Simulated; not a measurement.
Na2Te built on the antifluorite prototype, relaxed with r2SCAN: space group Fm-3m (No. 225), cubic; a = 7.278 Å in the conventional setting, 32.13 Å³ an atom. Te is surrounded by 8 Na at 3.15 Å; Na is surrounded by 4 Te at 3.15 Å. One-shot G0W0@PBE on a 4×4×4 mesh (contour deformation, no spin-orbit coupling), from a PBE gap of 2.085 eV over the mesh points (the G0W0 gap is direct on the mesh); the number N of bands summed and the screening cutoff rise together. No spin polarisation and no zero-point or thermal motion.

```csv
N,cutoff (eV),1000/N,G0W0 gap (eV)
173,80,5.780,3.341
379,140,2.639,3.427
```

Problem. Lay a straight line in 1000/N through these rows.

Solution. The slope is -0.0274 eV per unit of 1000/N and the intercept 3.499 eV.

Problem. Predict the gap at N = 683 (210 eV).

Solution. 3.499 + (-0.0274) × 1.464 = 3.459 eV; the run gives 3.460 eV, +0.001 eV from the line.

Problem. With that run's result added, what limit do the last two rows suggest?

Solution. Their slope is (3.460 − 3.427)/(1.464 − 2.639) = -0.0281, which meets 1/N = 0 at 3.50 eV, against 3.499 eV from the first line. The two lines nearly agree; the k mesh isn't extrapolated.

Spin-orbit coupling is left out, which matters wherever the heavy atoms make up the band edges.

Run times: 3 timed runs behind this (inputs of 3 atoms) took 11 s to 4.1 min of wall time each, on 2 threads of Intel Xeon 6975P-C (Granite Rapids). Launch command: `dft run input.yaml --threads 2 --pin off --max-ram 3686MiB --backend cpu --events-out ev --progress --plain --runs-dir out`. The hosts were shared, so the times are rough. The program was a development build.
